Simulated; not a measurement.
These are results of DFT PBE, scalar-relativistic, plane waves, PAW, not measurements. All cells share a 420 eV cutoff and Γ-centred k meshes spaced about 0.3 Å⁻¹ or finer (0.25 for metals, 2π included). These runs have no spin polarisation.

These are static total energies at zero pressure.

Two forms of AlRuN were relaxed alike.

A.

```yaml
crystal:
  lattice:
    - [2.96503, 0.00000, 0.00000]
    - [-1.48252, 2.56779, 0.00000]
    - [0.00000, 0.00000, 9.51963]
  atoms:
    - { symbol: Al, position: [0.33333, 0.66667, 0.72475] }
    - { symbol: Al, position: [0.66667, 0.33333, 0.44687] }
    - { symbol: Ru, position: [0.00000, 0.00000, 0.00651] }
    - { symbol: Ru, position: [0.33333, 0.66667, 0.21017] }
    - { symbol: N, position: [0.00000, 0.00000, 0.79094] }
    - { symbol: N, position: [0.33333, 0.66667, 0.52277] }
```

B.

```yaml
crystal:
  lattice:
    - [2.88639, 0.00000, 0.00000]
    - [-1.44320, 2.49969, 0.00000]
    - [0.00000, 0.00000, 9.08102]
  atoms:
    - { symbol: Al, position: [0.33333, 0.66667, 0.25287] }
    - { symbol: Al, position: [0.66667, 0.33333, 0.75287] }
    - { symbol: Ru, position: [0.00000, 0.00000, 0.97394] }
    - { symbol: Ru, position: [0.00000, 0.00000, 0.47394] }
    - { symbol: N, position: [0.66667, 0.33333, 0.11783] }
    - { symbol: N, position: [0.33333, 0.66667, 0.61783] }
```

Problem. Which would you expect to be lower, and how large is the difference?

Solution. A is lower, by 195 meV/atom. A has space group P3m1 (No. 156), 12.1 Å³/atom and no gap on its mesh; B has space group P6_3mc (No. 186), 10.9 Å³/atom and a gap of 0.19 eV. Counting N atoms around Al and Ru (those within 1.25 times the shortest such distance or 1.15 times the sum of covalent radii, 1.27 where that leaves under three; the shortest distance is added where it exceeds 1.18 times the sum of covalent radii; a slash parts the counts of unlike sites), A has Al 3/4, Ru 1/1 from 3.0 Å and B has Al 3, Ru 3. The lower one is the more open, so pressure narrows the difference. In A, Al on its first site has 4 N at 1.82–1.92 Å, 6 Al at 2.97 Å, 3 Al at 3.15 Å and 3 Ru at 3.18 Å; around Ru on its first site lie 1 N at 2.05 Å, 3 Ru at 2.59 Å and 6 Ru at 2.97 Å; around N on its first site lie 3 Al at 1.82 Å and 1 Ru at 2.05 Å; 3 more sites not described. In B, around Al lie 3 N at 2.07 Å, 3 Ru at 2.61 Å, 6 Al at 2.89 Å and 3 Ru at 3.03 Å; Ru has 3 N at 2.12 Å, 3 Al at 2.61 Å, 6 Ru at 2.89 Å and 3 Al at 3.03 Å; around N lie 3 Al at 2.07 Å and 3 Ru at 2.12 Å. Both come from trial cells of a structure search, whose lowest cell (Pm, 12.2 Å³/atom) lies 10 meV/atom below the lower of the two.

Kohn–Sham gaps at this level usually fall short of measured ones. Trial moments fell under 0.15 μB along the way in P3m1 and P6_3mc; another start might hold them. Small gaps are read on the mesh alone, and bands can cross between its points. With atoms moved at random, A (by 10 meV/atom) fell into a lower structure. B had no clear such test and can be a saddle point. Some candidate types were left out of the draw beforehand, so a known form may be missing.

Wall time of the runs, where recorded: PBE cell relaxation (5 runs, 6 to 12 atoms), 34 s to 4.6 min each on one thread; PBE phonon run, 8.2 min on 3 threads. They ran on Intel Xeon Platinum 8375C (Ice Lake). Launch command of the longest: `dft run input.yaml --threads 3 --pin off --max-ram 7680MiB --backend cpu --events-out ev --progress --plain --runs-dir out`. This isn't a like-for-like benchmark. The hosts were shared, and the program was a development build.
